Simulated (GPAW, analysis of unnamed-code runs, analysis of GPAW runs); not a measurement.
**Cr on the Ga site in GaP: charge-transition level, PBEsol (GPAW)**

Aim: the charge-transition level of the Cr on the Ga site in GaP, to be set beside the measurement. Set-up: PBEsol, plane waves 500 eV, 32-site cell, PBEsol lattice, k: the single point 1/4 1/4 1/4 then 2x2x2 shifted, dielectric constants 9.1 and 11.1 (handbook). The model is a cell of 32 host atoms with 1 Ga taken out and 1 Cr put in. The level is the Fermi energy at which two charge states have equal formation energy, after a correction for the images of the charge. A local or semilocal functional is the cheapest first rung.

**The experiment.** (0/-1) level above the valence-band top: 1.125 eV at 4.2 K, by two-step excitation of photoluminescence (optical) (quoted in “Electronic structure of transition-atom impurities in GaP”, 1985, V. A. Singh and Alex Zunger, quoting earlier work (1982)). (+1/0) level above the valence-band top: 0.5 eV, by quenching data and EPR; photocapacitance (quoted in “Electronic structure of transition-atom impurities in GaP”, 1985, V. A. Singh and Alex Zunger, quoting earlier work (1978)). The runs below try to reproduce this.

Main program and level: GPAW 26.7.0; GPAW plane-wave PAW DFT, PBEsol; relaxation of all atoms of a defect supercell.

## (1) Starting point

The cell holds 32 atoms: 15 Ga, 1 Cr and 16 P. Cell: a = 9.493 Å, b = 9.493 Å, c = 9.493 Å, α = 109.5°, β = 109.5°, γ = 109.5°. It derives from GaP (space group F-43m). Nearest the centre at fractional (0.250, 0.500, 0.250): Cr7 at 0.05 Å, P23 at 2.38 Å, P28 at 2.39 Å, P22 at 2.41 Å, P19 at 2.42 Å, Ga11 at 3.83 Å, Ga14 at 3.84 Å, Ga8 at 3.85 Å. The cell carries charge +1.

The host's primitive cell comes from a first run (GPAW plane-wave PAW DFT, PBEsol; relaxation of cell and atoms of a defect-free cell): vectors of 3.876, 3.876 and 3.876 Å. That is 20.58 Å³ an atom, 1.7 % over the diffraction cell's volume. The supercell is built on it.

## (2) Relaxation, charge +1

Every later number rests on the structure around the defect, so the atoms are relaxed at the host's lattice first.

The input, run.py:

```python
import numpy as np
from ase.io import read, write
from ase.parallel import parprint, world
from gpaw import GPAW, PW
from gpaw import setup_paths
from ase.optimize import BFGS

setup_paths.insert(0, '.')
atoms = read('POSCAR')
magmoms = np.zeros(len(atoms))
magmoms[[6]] = 2 / 1
atoms.set_initial_magnetic_moments(magmoms)
calc = GPAW(mode=PW(500),
            xc='PBEsol',
            kpts=[[0.25, 0.25, 0.25]],
            charge=1,
            occupations={'name': 'fermi-dirac', 'width': 0.01, 'fixmagmom': True},
            nbands=74,
            convergence={'density': 1e-05, 'forces': 0.001},
            maxiter=150,
            symmetry='off',
            txt='gpaw.txt')
atoms.calc = calc
opt = BFGS(atoms, trajectory='relax.traj', logfile='-')
done = opt.run(fmax=0.02, steps=80)
parprint('Converged:', done)
energy = atoms.get_potential_energy()
forces = atoms.get_forces()
parprint(f'Energy: {energy:.6f} eV, largest force {np.linalg.norm(forces, axis=1).max():.4f} eV/A')
calc.write('gs.gpw')
write('final.xyz', atoms)
parprint('Moments:', atoms.get_magnetic_moments().round(3))
for s in range(calc.get_number_of_spins()):
    parprint('Levels (eV), spin', s, calc.get_eigenvalues(kpt=0, spin=s)[-16:].round(3))
```

The input, POSCAR:

```
Ga Cr Ga P 
 1.0000000000000000
    -5.4810105820480155    5.4810105820480164   -5.4810105820480164
     5.4810105820480164    5.4810105820480164    5.4810105820480164
     5.4810105820480164   -5.4810105820480182   -5.4810105820480173
 Ga  Cr  Ga  P  
   6   1   9  16
Direct
 -0.0042520958956560  0.0009378446720697 -0.0038142689099134
 -0.0021723781377062  0.2541715213010817  0.7505205774461297
  0.0005835125469006  0.5023320563280592  0.5058516254082863
 -0.0060744975323892  0.7483139568151986  0.2461815479207777
  0.2446524018112314  0.0001355463026969  0.7495508274443148
  0.2558501459031435  0.2552159313724335  0.5031803908329608
  0.2540771936427594  0.4978906406511994  0.2518235379405976
  0.2526753113385893  0.7529576624487292  0.0064202430382977
  0.5017389475241842 -0.0016686347907905  0.5044952659930726
  0.4987576067353258  0.2443411576700056  0.2456618716572794
  0.4984552549823947  0.5033917785232755  0.0038921288620664
  0.5007058862773235  0.7490038454625777  0.7549815711379531
  0.7536441807697114  0.0022802871678833  0.2476505377298734
  0.7544732495025496  0.2503626624057430  0.0049702306003868
  0.7504035106485364  0.5011368387692544  0.7453313989239778
  0.7486401581947785  0.7438821942742114  0.4979782759060307
  0.0029295280036849 -0.0031748735022663  0.7516163245269897
 -0.0018868680403497  0.2454274549180476  0.5015426494141126
 -0.0056050569948060  0.4998653868693921  0.2474026143318283
  0.0001447036174680  0.7452998861646879 -0.0042533829544965
  0.2465374216064228 -0.0064436377736082  0.4966108388740651
  0.2533314757739891  0.2471898886196644  0.2485822620288617
  0.2436658691920005  0.4970162602904565 -0.0040868122524678
  0.2441723092250264  0.7492399399683617  0.7468167943202615
  0.4943205444846737 -0.0012966811185896  0.2456451267762842
  0.5017780725896076  0.2516669572627134 -0.0038610292796387
  0.5056341568382759  0.5027030509975366  0.7553413700454890
  0.5012121214605768  0.7554754021345762  0.4998450702853542
  0.7537242690021595 -0.0025002292544430  0.0016637542337369
  0.7529483443016906  0.2469294368060406  0.7480659552872185
  0.7527752830349311  0.5008952264242507  0.5059552148011254
  0.7532604993792119  0.7503085672334836  0.2468193984480606
```

Launch:

```
> gpaw-setup -f PBEsol Cr Ga P
> OMP_NUM_THREADS=1 mpirun -n 4 gpaw python run.py > stdout
```

Output:

```text
__  _  _
 | _ |_)|_||  |
 |__||  | ||/\| - 26.7.0

Input parameters:
  mode=PW(ecut=500.0),
  charge=1,
  convergence={'density': 1e-05, 'forces': 0.001},
  kpts=KPoints(kpts=array([[0.25, 0.25, 0.25]])),
  maxiter=150,
  nbands=74,
  occupations=Occupations(name='fermi-dirac', width=0.01, fixmagmom=True),
  symmetry=Symmetry(point_group=False, time_reversal=False),
  xc=XC(name='PBEsol')

Diagonalizing LCAO Hamiltonian
Converting LCAO to pw mode

                                P
                              Ga

                                   Ga
                       Ga P
                           P   P
                            Cr
                   P            P
                Ga  Ga        Ga Ga   P
                     Ga P          Ga
            P             P  P
                           Ga
                 P             P
               Ga     P     Ga  Ga
                    Ga
                        P  P
                         Ga

Atoms  # Å, Bohr magnetons
|    | symbol |         x |         y |         z |    initial magnetic moments |
|----|--------|-----------|-----------|-----------|-----------------------------|
|  0 |     Ga |  0.007540 |  0.002741 |  0.049352 | ( 0.0000,  0.0000,  0.0000) |
|  1 |     Ga |  5.518635 | -2.732401 | -2.708588 | ( 0.0000,  0.0000,  0.0000) |
|  2 |     Ga |  5.522667 | -0.016093 | -0.022489 | ( 0.0000,  0.0000,  0.0000) |
|  3 |     Ga |  5.484135 |  2.718899 |  2.785487 | ( 0.0000,  0.0000,  0.0000) |
|  4 |     Ga |  2.768097 | -2.766611 | -5.448495 | ( 0.0000,  0.0000,  0.0000) |
|  5 |     Ga |  2.754461 |  0.043222 | -2.761413 | ( 0.0000,  0.0000,  0.0000) |
|  6 |     Cr |  2.716592 |  2.741296 | -0.043903 | ( 0.0000,  0.0000,  2.0000) |
|  7 |     Ga |  2.777242 |  5.476696 |  2.706863 | ( 0.0000,  0.0000,  0.0000) |
|  8 |     Ga |  0.005962 | -0.024253 | -5.524326 | ( 0.0000,  0.0000,  0.0000) |
|  9 |     Ga | -0.047984 |  2.726457 | -2.740935 | ( 0.0000,  0.0000,  0.0000) |
| 10 |     Ga |  0.048390 |  5.469801 |  0.005724 | ( 0.0000,  0.0000,  0.0000) |
| 11 |     Ga |  5.498986 |  2.711610 | -2.777138 | ( 0.0000,  0.0000,  0.0000) |
| 12 |     Ga | -2.760858 |  2.785855 | -5.475609 | ( 0.0000,  0.0000,  0.0000) |
| 13 |     Ga | -2.735794 |  5.480274 | -2.790277 | ( 0.0000,  0.0000,  0.0000) |
| 14 |     Ga |  2.718936 |  2.774537 | -5.451403 | ( 0.0000,  0.0000,  0.0000) |
| 15 |     Ga |  2.703346 |  5.451107 | -2.755503 | ( 0.0000,  0.0000,  0.0000) |
| 16 |      P |  4.086159 | -4.120962 | -4.153075 | ( 0.0000,  0.0000,  0.0000) |
| 17 |      P |  4.104493 | -1.414112 | -1.393428 | ( 0.0000,  0.0000,  0.0000) |
| 18 |      P |  4.126505 |  1.353030 |  1.414473 | ( 0.0000,  0.0000,  0.0000) |
| 19 |      P |  4.060891 |  4.109103 |  4.107516 | ( 0.0000,  0.0000,  0.0000) |
| 20 |      P |  1.335337 | -1.405973 | -4.108521 | ( 0.0000,  0.0000,  0.0000) |
| 21 |      P |  1.328820 |  1.380881 | -1.396144 | ( 0.0000,  0.0000,  0.0000) |
| 22 |      P |  1.366216 |  4.082086 |  1.411016 | ( 0.0000,  0.0000,  0.0000) |
| 23 |      P |  6.861592 |  1.351592 | -1.325030 | ( 0.0000,  0.0000,  0.0000) |
| 24 |      P | -1.370100 |  1.355885 | -4.062867 | ( 0.0000,  0.0000,  0.0000) |
| 25 |      P | -1.392024 |  4.150803 | -1.349699 | ( 0.0000,  0.0000,  0.0000) |
| 26 |      P |  4.123969 |  1.386673 | -4.156099 | ( 0.0000,  0.0000,  0.0000) |
| 27 |      P |  4.133276 |  4.148261 | -1.346036 | ( 0.0000,  0.0000,  0.0000) |
| 28 |      P | -4.135755 |  4.108348 | -4.153994 | ( 0.0000,  0.0000,  0.0000) |
| 29 |      P |  1.326662 |  1.380183 | -6.873652 | ( 0.0000,  0.0000,  0.0000) |
| 30 |      P |  1.392589 |  4.098235 | -4.153703 | ( 0.0000,  0.0000,  0.0000) |
| 31 |      P |  1.336640 |  6.888258 | -1.368999 | ( 0.0000,  0.0000,  0.0000) |

Unit cell  # Å
| periodic |         x |         y |         z |  lengths |     angles |
|----------|-----------|-----------|-----------|----------|------------|
|      yes | -5.481011 |  5.481011 | -5.481011 | 9.493389 | 109.471221 |
|      yes |  5.481011 |  5.481011 |  5.481011 | 9.493389 | 109.471221 |
|      yes |  5.481011 | -5.481011 | -5.481011 | 9.493389 | 109.471221 |

Number of symmetries: 1
Symmetry operations  # r_c * U_cc + t_c -> r_c
|   | kind |            matrix            |
|---|------|------------------------------|
| 0 |  E   |  1, 0, 0,  0, 1, 0,  0, 0, 1 |

BZ-sampling:
  Number of BZ points: 1
  Number of IBZ points: 1

K-points  # in reciprocal-cell coordinates
|   |                                coordinates |     weight |
|---|--------------------------------------------|------------|
| 0 | (  0.25000000,   0.25000000,   0.25000000) | 1.00000000 |

Plane wave coefficients: 16776
Cutoff: 500.0 eV

Spin-components: 2 (collinear spins)
Bands:           74
Projectors:      161
Spin-degeneracy: 1
Datatype:        complex128

Density:
  Valence electrons: 131.0
  Components: 2
  Grid points: [49 49 49]
  Charge: 1.0  # |e|

Potential:
  Grid points: [49 49 49]

species:
  Ga:
    name:    Gallium
    Z:       31.0
    valence: 3
    core:    28
    charge:  0.0  # [|e|]
    compensation charges:
      type: gauss
      rc: 0.37  # [Å]
      lmax: 2
    cutoffs:
      filter: 2.06  # [Å]
      core: 4.17  # [Å]
    projectors
    | kind |    occ | energy [eV] | rcut [Å] |
    |------|--------|-------------|----------|
    |   4s |  2.000 |      -8.959 |    1.164 |
    |   4p |  1.000 |      -2.572 |    1.164 |
    |    s |        |      18.252 |    1.164 |
    |    p |        |      24.640 |    1.164 |
    |    d |        |       0.000 |    1.164 |

    Using partial waves for Ga as LCAO basis

  Cr:
    name:    Chromium
    Z:       24.0
    valence: 6
    core:    18
    charge:  0.0  # [|e|]
    compensation charges:
      type: gauss
      rc: 0.35  # [Å]
      lmax: 2
    cutoffs:
      filter: 2.14  # [Å]
      core: 3.04  # [Å]
    projectors
    | kind |    occ | energy [eV] | rcut [Å] |
    |------|--------|-------------|----------|
    |   4s |  1.000 |      -4.015 |    1.164 |
    |   4p |  0.000 |      -0.955 |    1.217 |
    |   3d |  5.000 |      -2.928 |    1.111 |
    |    s |        |      23.196 |    1.164 |
    |    p |        |      26.257 |    1.217 |
    |    d |        |      24.283 |    1.111 |

    Using partial waves for Cr as LCAO basis

  P:
    name:    Phosphorus
    Z:       15.0
    valence: 5
    core:    10
    charge:  0.0  # [|e|]
    compensation charges:
      type: gauss
      rc: 0.30  # [Å]
      lmax: 2
    cutoffs:
      filter: 1.69  # [Å]
      core: 1.81  # [Å]
    projectors
[...]
SCF iterations
|iter     | |      energy | eigst |  dens |force |  magmom |
|---------|-|-------------|-------|-------|------|---------|
|iter:   1| | -165.918839c| -4.89 |       |      |  +2.0000|
[...]
|iter:   3| | -165.918778c| -5.83 | -3.58 |      |  +2.0000|
|iter:   4| | -165.918773c| -6.39 | -3.88 |      |  +2.0000|
|iter:   5| | -165.918773c| -7.05 | -4.09 |      |  +2.0000|
|iter:   6| | -165.918772c| -7.40 | -4.31 |      |  +2.0000|
|iter:   7| | -165.918772c| -7.83c| -4.64 |      |  +2.0000|
|iter:   8| | -165.918772c| -7.94c| -4.98 |      |  +2.0000|
|iter:   9| | -165.918772c| -8.52c| -5.29c|-1.75 |  +2.0000|
|iter:  10| | -165.918772c| -8.64c| -5.67c|-3.65c|  +2.0000|

Converged in 10 steps
SCF loop duration: 44.155 s (4.416 s/step)
Energy contributions relative to reference atoms: (reference = -969809.922901)

Energy contributions:
  Kinetic:         271.411459
  Coulomb:        -256.213223
  Zero:              0.305839
  External:          0.000000
  Xc:             -181.422848
  Entropy:          -0.000000
  Spinorbit:         0.000000
  ----------------------------
  Free energy:    -165.918772
  Extrapolated:   -165.918772

dipole moment: (59.658879, 0.539768, -7.806696)  # |e|*Ang

Total magnetic moment: (0.000000, 0.000000, 2.000000)

Local magnetic moments
|        x |        y |         z |
|----------|----------|-----------|
[...]
Fermi levels: 4.590, 4.513
Eigenvalues  # (at kpt = [0.250, 0.250, 0.250])
| band index |      eig [eV] | occ [0-1] |      eig [eV] | occ [0-1] |
|------------|---------------|-----------|---------------|-----------|
[...]
|        ... |               |           |               |           |
[...]
Gap: 1.191 eV
Transition (v -> c):
  (s=0, k=0, n=65, [0.25, 0.25, 0.25]) -> (s=0, k=0, n=66, [0.25, 0.25, 0.25])
No difference between direct/indirect transitions

Forces  # eV/Ang
|        x |        y |        z |
|----------|----------|----------|
[...]
P
                              Ga

                                   Ga
                       Ga P
                           P   P
                            Cr
                   P            P
                Ga  Ga  P     Ga Ga
                     Ga            Ga P
            P             P  P
                           Ga
                 P             P
               Ga     P     Ga  Ga
                    Ga
                        P  P
                         Ga

Atoms  # Å, Bohr magnetons
|    | symbol |         x |         y |         z |    initial magnetic moments |
|----|--------|-----------|-----------|-----------|-----------------------------|
[...]
|  6 |     Cr |  2.737294 |  2.736679 | -0.003227 | ( 0.0000,  0.0000,  1.9339) |
[...]
|  8 |     Ga | -0.008008 | -0.006940 | -5.465226 | ( 0.0000,  0.0000,  0.0068) |
|  9 |     Ga | -0.003320 |  2.756609 | -2.740102 | ( 0.0000,  0.0000,  0.0068) |
| 10 |     Ga |  0.001012 |  5.473747 | -0.021441 | ( 0.0000,  0.0000,  0.0068) |
| 11 |     Ga |  5.476481 |  2.720401 | -2.740785 | ( 0.0000,  0.0000,  0.0068) |
| 12 |     Ga | -2.743034 |  2.740183 | -5.487261 | ( 0.0000,  0.0000,  0.0010) |
| 13 |     Ga | -2.762286 |  5.484068 | -2.745483 | ( 0.0000,  0.0000,  0.0068) |
| 14 |     Ga |  2.737036 |  2.737690 | -5.481482 | ( 0.0000,  0.0000,  0.0010) |
| 15 |     Ga |  2.718231 |  5.473820 | -2.740971 | ( 0.0000,  0.0000,  0.0068) |
[...]
| 24 |      P | -1.370053 |  1.374717 | -4.110503 | ( 0.0000,  0.0000, -0.0026) |
| 25 |      P | -1.381407 |  4.113953 | -1.376832 | ( 0.0000,  0.0000, -0.0025) |
| 26 |      P |  4.114074 |  1.362660 | -4.119543 | ( 0.0000,  0.0000, -0.0025) |
| 27 |      P |  4.053827 |  4.053379 | -1.320392 | ( 0.0000,  0.0000, -0.0452) |
| 28 |      P | -4.116848 |  4.103154 | -4.109315 | ( 0.0000,  0.0000, -0.0026) |
| 29 |      P |  1.361361 |  1.363210 | -6.846039 | ( 0.0000,  0.0000, -0.0025) |
| 30 |      P |  1.360559 |  4.112864 | -4.119718 | ( 0.0000,  0.0000, -0.0026) |
| 31 |      P |  1.362496 |  6.853844 | -1.378353 | ( 0.0000,  0.0000, -0.0026) |

Unit cell  # Å
| periodic |         x |         y |         z |  lengths |     angles |
|----------|-----------|-----------|-----------|----------|------------|
|      yes | -5.481011 |  5.481011 | -5.481011 | 9.493389 | 109.471221 |
|      yes |  5.481011 |  5.481011 |  5.481011 | 9.493389 | 109.471221 |
|      yes |  5.481011 | -5.481011 | -5.481011 | 9.493389 | 109.471221 |

Initialization done in: 2.444 s

convergence criteria:
- Maximum integral of absolute [dens]ity change: 1e-05 electrons / valence electron
- Maximum change in the atomic [forces] across last 2 cycles: 0.001 eV/Ang OR
Maximum error relative to the maximum force is below inf
- Maximum [total energy] change in last 3 cyles: 0.0005 eV / valence electron
- Maximum integral of absolute [eigenst]ate change: 4e-08 eV^2 / valence electron
maximum number of iterations: 150

SCF iterations
|iter     | |      energy | eigst |  dens |force |  magmom |
|---------|-|-------------|-------|-------|------|---------|
|iter:   1| | -165.918915c| -5.20 |       |      |  +2.0000|
|iter:   2| | -165.918906c| -6.64 | -3.65 |      |  +2.0000|
|iter:   3| | -165.918881c| -5.73 | -3.70 |      |  +2.0000|
|iter:   4| | -165.918881c| -6.25 | -4.05 |      |  +2.0000|
|iter:   5| | -165.918878c| -6.81 | -4.11 |      |  +2.0000|
|iter:   6| | -165.918877c| -7.44c| -4.31 |      |  +2.0000|
|iter:   7| | -165.918877c| -7.76c| -4.68 |      |  +2.0000|
|iter:   8| | -165.918877c| -8.21c| -5.06c|-1.90 |  +2.0000|
|iter:   9| | -165.918877c| -8.60c| -5.42c|-3.31c|  +2.0000|

Converged in 9 steps
SCF loop duration: 38.966 s (4.330 s/step)
Energy contributions relative to reference atoms: (reference = -969809.922901)

Energy contributions:
  Kinetic:         271.418380
  Coulomb:        -256.220010
  Zero:              0.305923
  External:          0.000000
  Xc:             -181.423171
  Entropy:          -0.000000
  Spinorbit:         0.000000
  ----------------------------
  Free energy:    -165.918877
  Extrapolated:   -165.918877

dipole moment: (59.681375, 0.531960, -7.774984)  # |e|*Ang

Total magnetic moment: (0.000000, 0.000000, 2.000000)

Local magnetic moments
|        x |        y |         z |
|----------|----------|-----------|
[...]
Fermi levels: 4.590, 4.513
Eigenvalues  # (at kpt = [0.250, 0.250, 0.250])
| band index |      eig [eV] | occ [0-1] |      eig [eV] | occ [0-1] |
|------------|---------------|-----------|---------------|-----------|
[...]
|        ... |               |           |               |           |
[...]
|         66 |         5.494 |     0.000 |         6.115 |     0.000 |
|         67 |         5.495 |     0.000 |         6.116 |     0.000 |
|         68 |         5.499 |     0.000 |         6.118 |     0.000 |
|         69 |         6.835 |     0.000 |         6.844 |     0.000 |
|         70 |         6.836 |     0.000 |         6.845 |     0.000 |
|         71 |         6.836 |     0.000 |         6.845 |     0.000 |
|         72 |         6.874 |     0.000 |         6.873 |     0.000 |
|         73 |         7.148 |     0.000 |         7.154 |     0.000 |

Gap: 1.193 eV
Transition (v -> c):
  (s=0, k=0, n=65, [0.25, 0.25, 0.25]) -> (s=0, k=0, n=66, [0.25, 0.25, 0.25])
No difference between direct/indirect transitions

Forces  # eV/Ang
|        x |        y |        z |
|----------|----------|----------|
[...]
|  0.00172 | -0.00383 | -0.00751 |  # P   24
|  0.00569 | -0.00742 |  0.00184 |  # P   25
| -0.00402 |  0.00543 |  0.00026 |  # P   26
| -0.00063 |  0.00256 |  0.00105 |  # P   27
| -0.00034 |  0.00101 |  0.00169 |  # P   28
|  0.00638 | -0.00248 | -0.00310 |  # P   29
| -0.00077 | -0.00435 |  0.00516 |  # P   30
|  0.00517 |  0.00124 |  0.00721 |  # P   31

# Writing to gs.gpw (mode='')
```

Elapsed: 17 min, on 4 MPI ranks of Arm Neoverse N1, shared host; peak memory 1.6 GiB; 67 min of CPU time.

(Continued in part 2 of 6.)

[Logs are printed without paths, hosts, clocks, repeated set-up lines and the standing remarks that a program may print on its own settings, such as how far it seeks lower states.]

[Hosts, paths, dates, database ids (printed as entryN), source tags and the programs' standing remarks are cut or masked in the printed files.]

[For some hosts the program warned that the k-mesh of the response run may be too coarse for force constants and the static dielectric constant; such warnings are not shown here.]
